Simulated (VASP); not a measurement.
# SiGe7 (Amm2) in VASP: band structure with PBEsol

Aim: the band structure of SiGe7 with PBEsol.

Everything below comes from runs of VASP 6.6.1. Logs are shortened: lines on timing, memory, paths and dates and some standing lists are left out, and cuts for length are marked.

### Step 1. The structure

It takes space group Amm2 (No. 38, orthorhombic). The conventional cell has a = 3.988 Å, b = 7.975 Å, c = 11.279 Å, α = 90.00°, β = 90.00°, γ = 90.00°. Si (site symmetry mm2) is surrounded by 4 Ge at 2.41 to 2.42 Å. Ge (site symmetry m) has 4 Ge at 2.44 to 2.46 Å as nearest neighbours. Ge (site symmetry mm2) has 4 Ge at 2.44 to 2.45 Å as nearest neighbours. Ge (site symmetry mm2) is surrounded by 2 Si at 2.42 Å and 2 Ge at 2.46 Å. Around Ge (site symmetry m) lie 1 Si at 2.41 Å and 3 Ge at 2.45 Å. Around Ge (site symmetry mm2) lie 4 Ge at 2.44 Å.

The cell was built by a generator and needn't be a form met in nature.

### Step 2. Band structure, PBEsol

INCAR

```
ALGO = Fast ; EDIFF = 1E-7
ENCUT = 520 ; GGA = PS
ICORELEVEL = 1 ; ISIF = 2
ISMEAR = 0 ; LASPH = True
LCHARG = False ; LREAL = False
LUSENCCL = False ; LWAVE = False
NBANDS = 116 ; NELM = 80
PREC = Accurate ; SIGMA = 0.03
```

KPOINTS

```
k-points
0
Gamma
  6 6 6
```

POSCAR

```
SiGe7                                   
1.0
    0.0002784898      5.6397367259     -5.6397298736
    5.6400152158      5.6400152158      0.0000000000
    5.6397367259      0.0002784898     -5.6397298736
  Si              Ge            
     2    14
Direct
     0.4999883794624518    0.0000116205375482    0.4999883794624518
     0.4999883794624518    0.5000116205375481    0.4999883794624518
     0.0000302830706216    0.0000189676911709    0.4999317815470366
     0.0000302830706216    0.5000189676911708    0.4999317815470366
     0.4999317815470366    0.0000189676911709    0.0000302830706216
     0.4999317815470366    0.5000189676911708    0.0000302830706216
     0.0000229288972197    0.9999770711027802    0.0000229288972197
     0.0000229288972197    0.4999770711027803    0.0000229288972197
     0.3779987878476134    0.3720012121523866    0.3779987878476134
     0.3779987878476134    0.8720012121523867    0.3779987878476134
     0.8704685817027569    0.3764481259642289    0.3766351663687852
     0.8704685817027569    0.8764481259642289    0.3766351663687852
     0.3766351663687852    0.3764481259642289    0.8704685817027569
     0.3766351663687852    0.8764481259642289    0.8704685817027569
     0.8749240911035147    0.3750759088964853    0.8749240911035147
     0.8749240911035147    0.8750759088964853    0.8749240911035147
```

KPOINTS_OPT

```
explicit points
6
Reciprocal
 0.0000000000  0.0000000000  0.0000000000 1
 0.3750000000  0.3750000000  0.7500000000 1
 0.5000000000  0.5000000000  0.5000000000 1
 0.6250000000  0.2500000000  0.6250000000 1
 0.5000000000  0.2500000000  0.7500000000 1
 0.5000000000  0.0000000000  0.5000000000 1
```

Potentials or basis: VASP PAW PBE potentials, release 64 (Si, Ge_d).

The run is started by

```bash
> cat potpaw_PBE.64/Si/POTCAR potpaw_PBE.64/Ge_d/POTCAR > POTCAR
> mpirun -np 1 vasp_std > vasp.out
```

OUTCAR:

```text
EDIFF = 1E-7
   ENCUT = 520
   GGA = PS
   ISIF = 2
   ISMEAR = 0
   LASPH = True
   LREAL = False
   NELM = 80
   PREC = Accurate

 ion  position               nearest neighbor table
   1  0.500  0.000  0.500-  12 2.41  14 2.41  10 2.42   9 2.42
   2  0.500  0.500  0.500-  11 2.41  13 2.41   9 2.42  10 2.42
   3  0.000  0.000  0.500-  16 2.44  12 2.45  11 2.45  10 2.46
   4  0.000  0.500  0.500-  15 2.44  11 2.45  12 2.45   9 2.46
   5  0.500  0.000  0.000-  16 2.44  14 2.45  13 2.45  10 2.46
   6  0.500  0.500  0.000-  15 2.44  13 2.45  14 2.45   9 2.46
[... 8 lines left out ...]
  15  0.875  0.375  0.875-   4 2.44   6 2.44   8 2.44   7 2.44
  16  0.875  0.875  0.875-   3 2.44   5 2.44   7 2.44   8 2.44

  LATTYP: Found a body centered orthorhombic cell.
 ALAT       =     7.9753983219
 B/A-ratio  =     1.0000987648
 C/A-ratio  =     1.4142816812

  Lattice vectors:

 A1 = (   0.0002784899,   5.6397367260,   5.6397298736)
 A2 = (  -0.0002784898,  -5.6397367259,   5.6397298736)
 A3 = (   5.6397367259,   0.0002784898,  -5.6397298736)

Analysis of symmetry for initial positions (statically):
=====================================================================
 Subroutine PRICEL returns following result:

  LATTYP: Found a base centered orthorhombic cell.
 ALAT       =     7.9753983219
 B/A-ratio  =     1.4142816812
 C/A-ratio  =     0.5000493824

  Lattice vectors:

 A1 = (   2.8197291181,  -2.8197291180,   5.6397298736)
 A2 = (   2.8197291180,  -2.8197291181,  -5.6397298736)
 A3 = (   2.8200076079,   2.8200076079,   0.0000000000)

   2 primitive cells build up your supercell.

 Routine SETGRP: Setting up the symmetry group for a
 body centered orthorhombic supercell.

 Subroutine GETGRP returns: Found  4 space group operations
 (whereof  4 operations were pure point group operations)
 out of a pool of  8 trial point group operations.

The static configuration has the point symmetry C_2v.

Analysis of symmetry for dynamics (positions and initial velocities):
=====================================================================
 Subroutine PRICEL returns following result:

  LATTYP: Found a base centered orthorhombic cell.
 ALAT       =     7.9753983219
 B/A-ratio  =     1.4142816812
 C/A-ratio  =     0.5000493824

  Lattice vectors:

 A1 = (   2.8197291181,  -2.8197291180,   5.6397298736)
 A2 = (   2.8197291180,  -2.8197291181,  -5.6397298736)
 A3 = (   2.8200076079,   2.8200076079,   0.0000000000)

   2 primitive cells build up your supercell.

 Routine SETGRP: Setting up the symmetry group for a
 body centered orthorhombic supercell.

 Subroutine GETGRP returns: Found  4 space group operations
 (whereof  4 operations were pure point group operations)
 out of a pool of  8 trial point group operations.

The dynamic configuration has the point symmetry C_2v.

 Subroutine INISYM returns: Found  4 space group operations
 (whereof  4 operations are pure point group operations),
 and found     2 'primitive' translations

----------------------------------------------------------------------------------------

                                     Primitive cell

  volume of cell :     179.3808

  direct lattice vectors                    reciprocal lattice vectors
     2.819729118 -2.819729118  5.639729874     0.088660999 -0.088660999  0.088656728
     2.819729118 -2.819729118 -5.639729874     0.088660999 -0.088660999 -0.088656728
     2.820007608  2.820007608  0.000000000     0.177304486  0.177304486 -0.000000000

  length of vectors
     6.907119345  6.907119345  3.988093005     0.153562889  0.153562889  0.250746409

  position of ions in fractional coordinates (direct lattice)
     0.500011621  0.499988379  0.000000000
     0.999969717  0.499931782  0.500000000
     0.500068218  0.000030283  0.500000000
     0.999977071  0.000022929  0.000000000
     0.622001212  0.377998788  0.500000000
     0.129531418  0.376635166  0.000000000
     0.623364834  0.870468582  0.000000000
     0.125075909  0.874924091  0.500000000

  ion indices of the primitive-cell ions
   primitive index   ion index
                 1           1
                 2           3
                 3           5
                 4           7
                 5          10
                 6          12
                 7          14
                 8          16

----------------------------------------------------------------------------------------

 KPOINTS: k-points

Automatic generation of k-mesh.
 Grid dimensions read from file:
 generate k-points for:    6    6    6

 Generating k-lattice:

  Cartesian coordinates                     Fractional coordinates (reciprocal lattice)
    -0.014776833  0.014776833 -0.014776121     0.166666667  0.000000000  0.000000000
     0.014775374  0.014775374  0.014776121    -0.000000000  0.166666667 -0.000000000
     0.014776833 -0.014776833 -0.014776121     0.000000000  0.000000000  0.166666667

  Length of vectors
     0.025593815  0.025592130  0.025593815

  Shift w.r.t. Gamma in fractional coordinates (k-lattice)
     0.000000000  0.000000000  0.000000000

 Subroutine IBZKPT returns following result:
 ===========================================

 Found     46 irreducible k-points:

 Following reciprocal coordinates:
            Coordinates               Weight
  0.000000  0.000000  0.000000      1.000000
  0.166667  0.000000  0.000000      4.000000
  0.333333  0.000000  0.000000      4.000000
  0.500000  0.000000  0.000000      2.000000
  0.000000  0.166667  0.000000      4.000000
  0.166667  0.166667  0.000000      4.000000
[... 16 lines left out ...]
  0.500000  0.000000  0.166667      4.000000
 -0.333333  0.000000  0.166667      4.000000
 [... further k-points ...]
   k-points           NKPTS =     46   k-points in BZ     NKDIM =     46   number of bands    NBANDS=    116
   number of dos      NEDOS =    301   number of ions     NIONS =     16
   total plane-waves  NPLWV = 216000
   dimension x,y,z NGX =    60 NGY =   60 NGZ =   60
   dimension x,y,z NGXF=   120 NGYF=  120 NGZF=  120
   ions per type =               2  14
   NGX,Y,Z   is equivalent  to a cutoff of  12.51, 12.51, 12.51 a.u.
   NGXF,Y,Z  is equivalent  to a cutoff of  25.01, 25.01, 25.01 a.u.
 SYSTEM =  unknown system
   PREC   = accura    normal or accurate (medium, high low for compatibility)
   ISTART =      0    job   : 0-new  1-cont  2-samecut
   ICHARG =      2    charge: 1-file 2-atom 10-const
   ISPIN  =      1    spin polarized calculation?
   LNONCOLLINEAR =      F non collinear calculations
   LSORBIT =      F    spin-orbit coupling
   LASPH  =      T    aspherical Exc in radial PAW
   ENCUT  =  520.0 eV  38.22 Ry    6.18 a.u.  14.83 14.83 14.83*2*pi/ulx,y,z
   NELM   =     80;   NELMIN=  2; NELMDL= -5     # of ELM steps
   EDIFF  = 0.1E-06   stopping-criterion for ELM
   LREAL  =      F    real-space projection
   EDIFFG = 0.1E-05   stopping-criterion for IOM
   NSW    =      0    number of steps for IOM
   IBRION =     -1    ionic relax: 0-MD 1-quasi-New 2-CG
   NFREE  =      0    steps in history (QN), initial steepest desc. (CG)
   ISIF   =      2    stress and relaxation
   ISYM   =      2    0-nonsym 1-usesym 2-fastsym
   POTIM  = 0.5000    time-step for ionic-motion
   TEBEG  =    0.0;   TEEND  =   0.0 temperature during run
   PSTRESS=    0.0 pullay stress
   NELECT =     204.0000    total number of electrons
   NUPDOWN=      -1.0000    fix difference up-down
   EMIN   =  10.00;   EMAX   =-10.00  energy-range for DOS
   EFERMI =   0.00;   METHOD = LEGACY
   ISMEAR =     0;   SIGMA  =   0.03  broadening in eV -4-tet -1-fermi 0-gaus
   EFERMI_NEDOS =   21; number of points for ismear=-14 and -15
   IALGO  =     68    algorithm
   IMIX   =      4    mixing-type and parameters
     AMIX     =   0.40;   BMIX     =  1.00
     AMIX_MAG =   1.60;   BMIX_MAG =  1.00
  volume/ion in A,a.u.               =      22.42       151.32
  Fermi-wavevector in a.u.,A,eV,Ry     =   1.356281  2.562999 25.027879  1.839497
  Thomas-Fermi vector in A             =   2.483297
   LORBIT       =      0    0 simple, 1 ext, 2 COOP (PROOUT), +10 PAW based schemes
   GGA     = PS    functional components
   LHFCALC =     F    Hartree Fock is set to
   AEXX    =    0.0000 exact exchange contribution
   IVDW    =     0    specifies the selected vdW correction
   LEPSILON=     F    determine dielectric tensor
   LRPA    =     F    only Hartree local field effects (RPA)
 non-spin polarized calculation
 RMM-DIIS sequential band-by-band and
 Gauss-broadening in eV      SIGMA  =   0.03
  energy-cutoff  :      520.00
  volume of cell :      358.76
 maximum number of plane-waves:      9685
   NGX = 29   NGY = 29   NGZ = 29

 number of electron     204.0000099 magnetization

 Free energy of the ion-electron system (eV)
  ---------------------------------------------------
  ext. energy  EPLUGINS =         0.00000000
  ---------------------------------------------------
  free energy    TOTEN  =       -80.51492361 eV

  energy without entropy =      -80.51491911  energy(sigma->0) =      -80.51492136

 the core state eigenenergies are
   1-  1s  -1775.7119  2s   -129.5929  2p    -85.6259
   2-  1s  -1775.7119  2s   -129.5929  2p    -85.6259
   3-  1s -10950.1587  2s  -1361.9763  2p  -1188.8396  3s   -158.8238  3p   -105.9509

   4-  1s -10950.1587  2s  -1361.9763  2p  -1188.8396  3s   -158.8238  3p   -105.9509

   5-  1s -10950.1587  2s  -1361.9763  2p  -1188.8396  3s   -158.8238  3p   -105.9509
[... 19 lines left out ...]
  15-  1s -10950.1053  2s  -1361.9289  2p  -1188.7915  3s   -158.7791  3p   -105.9063

  16-  1s -10950.1053  2s  -1361.9289  2p  -1188.7915  3s   -158.7791  3p   -105.9063

 E-fermi :   4.9844     XC(G=0): -10.0434

 val. band max:        4.9277410445   @ k =   0.0000   0.0000   0.0000
 cond. band min:       5.0409023733   @ k =   0.0000   0.0000   0.0000
 fundamental gap:      0.1131613287
 Fermi energy:         4.9843504570

 k-point     1 :       0.0000    0.0000    0.0000
  band No.  band energies     occupation
      1     -19.8074      2.00000
      2     -19.8024      2.00000
      3     -19.7982      2.00000
      4     -19.7978      2.00000
      5     -19.7977      2.00000
      6     -19.7967      2.00000
[... 2797 lines left out ...]
    113       8.0473      0.00000
    114       8.1587      0.00000

 [... further k-points ...]

 [bands above 114 left out]

------------------------ aborting loop because EDIFF is reached ----------------------------------------

  FORCE on cell =-STRESS in cart. coord.  units (eV):
  Direction    XX          YY          ZZ          XY          YZ          ZX
  --------------------------------------------------------------------------------------
  -------------------------------------------------------------------------------------
  Total       -0.1426952     -0.1426952     -0.1418027     -0.0033304     -0.0000000     -0.0000000
  in kB       -0.6372559     -0.6372559     -0.6332702     -0.0148729     -0.0000000     -0.0000000
  external PRESSURE =      -0.6359273 kB  Pullay stress =       0.0000000 kB

 VOLUME and BASIS-vectors are now :
 -----------------------------------------------------------------------------
  energy-cutoff  :      520.00
  volume of cell :      358.76
      direct lattice vectors                 reciprocal lattice vectors
     0.000278490  5.639736726 -5.639729874    -0.088660999  0.088660999 -0.088656728
     5.640015216  5.640015216  0.000000000     0.088652243  0.088652243  0.088656728
     5.639736726  0.000278490 -5.639729874     0.088660999 -0.088660999 -0.088656728

 POSITION                                       TOTAL-FORCE (eV/Angst)
 -----------------------------------------------------------------------------------
      2.82001      2.82001     -5.63960         0.000000      0.000000      0.001689
      5.64002      5.64002     -5.63960         0.000000      0.000000      0.001689
      2.81959      0.00042     -2.81965        -0.001523      0.001523      0.000479
      5.63960      2.82042     -2.81965        -0.001523      0.001523      0.000479
      0.00042      2.81959     -2.81965         0.001523     -0.001523      0.000479
      2.82042      5.63960     -2.81965         0.001523     -0.001523      0.000479
[... 8 lines left out ...]
      7.05002      7.05002     -9.86867         0.000000      0.000000      0.001255
      9.87003      9.87003     -9.86867         0.000000      0.000000      0.001255
 -----------------------------------------------------------------------------------
    total drift:                                0.000002      0.000001      0.000299

  FREE ENERGIE OF THE ION-ELECTRON SYSTEM (eV)
  ---------------------------------------------------
  free  energy   TOTEN  =       -80.5149236079 eV

  energy  without entropy=      -80.5149191112  energy(sigma->0) =      -80.51492136
```

Wall time 30 min (1 × NVIDIA H100 80GB with 1 thread of AMD EPYC 7R13 (Zen 3), shared host); peak memory 3.1 GiB.

What came out:

```
Free energy             : -80.5149 eV
Pressure                : -0.1 GPa
Largest force           : 0.003 eV/Å
Band gap on the k mesh  : 0.11 eV
Band gap along the path : 0.11 eV
```

Forces on the atoms (eV/Å):
```
Si   0.000  0.000  0.002
Si   0.000  0.000  0.002
Ge  -0.002  0.002  0.000
Ge  -0.002  0.002  0.000
Ge   0.002 -0.002  0.000
Ge   0.002 -0.002  0.000
Ge   0.000  0.000 -0.001
Ge   0.000  0.000 -0.001
Ge   0.000  0.000 -0.003
Ge   0.000  0.000 -0.003
Ge   0.002 -0.002  0.000
Ge   0.002 -0.002  0.000
Ge  -0.002  0.002  0.000
Ge  -0.002  0.002  0.000
Ge   0.000  0.000  0.001
Ge   0.000  0.000  0.001
```

Core levels (eV, on the scale of the bands):
```
atom                                                     levels
1 Si                            1s -1775.7, 2s -129.6, 2p -85.6
2 Si                            1s -1775.7, 2s -129.6, 2p -85.6
3 Ge  1s -10950.2, 2s -1362.0, 2p -1188.8, 3s -158.8, 3p -106.0
4 Ge  1s -10950.2, 2s -1362.0, 2p -1188.8, 3s -158.8, 3p -106.0
5 Ge  1s -10950.2, 2s -1362.0, 2p -1188.8, 3s -158.8, 3p -106.0
6 Ge  1s -10950.2, 2s -1362.0, 2p -1188.8, 3s -158.8, 3p -106.0
```

Caveat: the PAW data sets were made with another functional, which shifts forces and pressure a little. A hybrid or GW would open this gap; PBEsol tends to underestimate it.
